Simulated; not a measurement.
Computed with DFT PBE, scalar-relativistic, plane waves, PAW. The screen uses 420 eV, coarse Γ-centred meshes (up to 0.6 Å⁻¹ on the start cell), Gaussian smearing of 0.2 eV, tolerances of 0.08 eV/Å and 0.8 GPa and 16 steps at most, with the symmetry of each start kept. No spin polarisation. Energies are free energies per atom, good to about 0.1 eV/atom between metallic cells, end volumes are rough, and groups of ends are read at 0.1 Å.

Two unrelaxed guesses for Zr₄Ge₃Ir:

A.

```
Zr Ge Ir
1.0
     3.30262    1.90677    4.19730
    -3.30262    1.90677    4.19730
     0.00000   -3.81353    4.19730
Zr Ge Ir
4 3 1
Cartesian
  0.0000 -1.9068 2.0987
  1.6513 0.9534 2.0987
  -1.6513 0.9534 2.0987
  0.0000 0.0000 6.2960
  0.0000 1.9068 4.1973
  -1.6513 -0.9534 4.1973
  1.6513 -0.9534 4.1973
  0.0000 0.0000 0.0000
```

B.

```
Zr Ge Ir
1.0
     6.19101    0.00000    0.00000
    -3.09551    5.36157    0.00000
     0.00000    0.00000    5.02015
Zr Ge Ir
4 3 1
Direct
  0.50000 0.00000 0.00000
  0.00000 0.50000 0.00000
  0.50000 0.50000 0.00000
  0.00000 0.00000 0.00000
  0.50000 0.00000 0.50000
  0.00000 0.50000 0.50000
  0.50000 0.50000 0.50000
  0.00000 0.00000 0.50000
```

Question: Does the order of the two change on relaxation?

Answer: As given, A is lower by 0.79 eV/atom. Relaxed, A is lower by 0.89 eV/atom, so the order holds. A goes from R-3m at 19.8 Å³/atom to R-3m at 20.5 Å³/atom and gains 0.25 eV/atom. B goes from P6/mmm at 20.8 Å³/atom to P6/mmm at 21.5 Å³/atom and gains 0.16 eV/atom. The closest pair in A goes from Zr–Ge and Zr–Ir at 2.84 Å to Zr–Ge and Zr–Ir at 2.74 Å. The closest pair in B goes from Zr–Ge and Zr–Ir at 2.51 Å to Zr–Ge and Zr–Ir at 2.70 Å. At the end: counting Ge atoms around Ir and Zr (those within 1.25 times the shortest such distance or 1.15 times the sum of covalent radii, 1.27 where that leaves under three; the shortest distance is added where it exceeds 1.18 times the sum of covalent radii; a slash parts the counts of unlike sites), A has Zr 4/6, Ir 12 from 3.8 Å and B has Zr 2/12 from 4.1 Å, Ir 6. The lowest end among all the guesses of this search lies 0.21 eV/atom under the better of the two.

Spin–orbit coupling, which can matter for Ir, is left out.

Of two of the runs behind this (PBE cell relaxation; inputs of 8 atoms), the shorter took 9.1 s of wall time and the longer 14 s, on one thread of AMD EPYC 9R45 (Zen 5). Launch command: `dft run input.yaml --threads 1 --pin off --max-ram 2560MiB --backend cpu --events-out ev --progress --plain --runs-dir out`. The hosts were shared, and the program was a development build.
